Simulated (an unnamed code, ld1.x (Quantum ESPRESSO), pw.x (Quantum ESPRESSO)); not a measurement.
## Equation-of-state test of one RRKJ potential (vanadium)

V, norm-conserving RRKJ (Kleinman–Bylander form), made with ld1.x (Quantum ESPRESSO) 7.5 (PBE, scalar-relativistic). Core [Ar], reference 3d3 4s2 4p0. Waves: 4p (bound, empty): rc 2.55 bohr; 3d (bound): rc 1.95 bohr; 4s (bound): rc 2.40 bohr. Local part: the s channel. Core correction: none.

Atomic tests: cutoffs needed: 45 Ry and 60 Ry (the cutoffs (Ry, on a coarse ladder) from which the occupation-weighted sum of valence levels, in a spherical-Bessel basis at the reference potential, stays within 10 and 1 mRy of its value at 400 Ry); ghost test: no extra level below or beside the all-electron valence levels (p, d, s, f tested) (spherical-Bessel basis up to 400 Ry, 20 bohr box); largest excitation error: +195 meV (all-electron minus pseudo) for 3d2 4s0 4p0, out of 7 test configurations.

Crystal test: fcc V in pw.x 7.5, no spin, 15³ k-points, Fermi–Dirac smearing 0.01 Ry, cutoffs 75/300 Ry. The reference is all-electron LAPW (unnamed code) with the same functional, mesh and smearing; V0 and B0 come from Birch–Murnaghan fits to the pressures at five volumes. Errors are pseudo minus all-electron; Δ is the rms difference of the E(V) curves that follow from these fits, minima aligned, over ±6 % about the mean V0. Mesh and smearing are coarse, so the numbers serve the comparison and aren't converged zero-temperature values; the lattice is a test structure that the element need not adopt.

| V (Å³/atom) | P all-electron (GPa) | P pseudo (GPa) |
| --- | --- | --- |
| 13.271 | 9.40 | 29.42 |
| 13.620 | 4.23 | 22.80 |
| 13.969 | -0.35 | 16.89 |
| 14.318 | -4.40 | 11.64 |
| 14.667 | -7.98 | 6.96 |

All-electron: a0 = 3.820 Å (V0 = 13.94 Å³/atom), B0 = 173.4 GPa.

Pseudopotential: mean pressure error (GPa): +17.36. The pressure does not cross zero within the volumes sampled, so no fit is given. This is a poor potential for the solid.

Q: At the middle volume, how do free energy and pressure move when the wave cutoff is lowered (ecutrho kept at four times it)?

A:

```tsv
cutoff (Ry)	shift of F (meV/atom)	shift of P (GPa)
34	+1579.7	-111.37
45	+34.9	-4.15
60	+7.4	-0.50
```

The run at the middle volume (120 k-points, 8 iterations) took about 14 s on one core of a shared host (Neoverse-V1, 32 threads, 247 GiB, load 14).
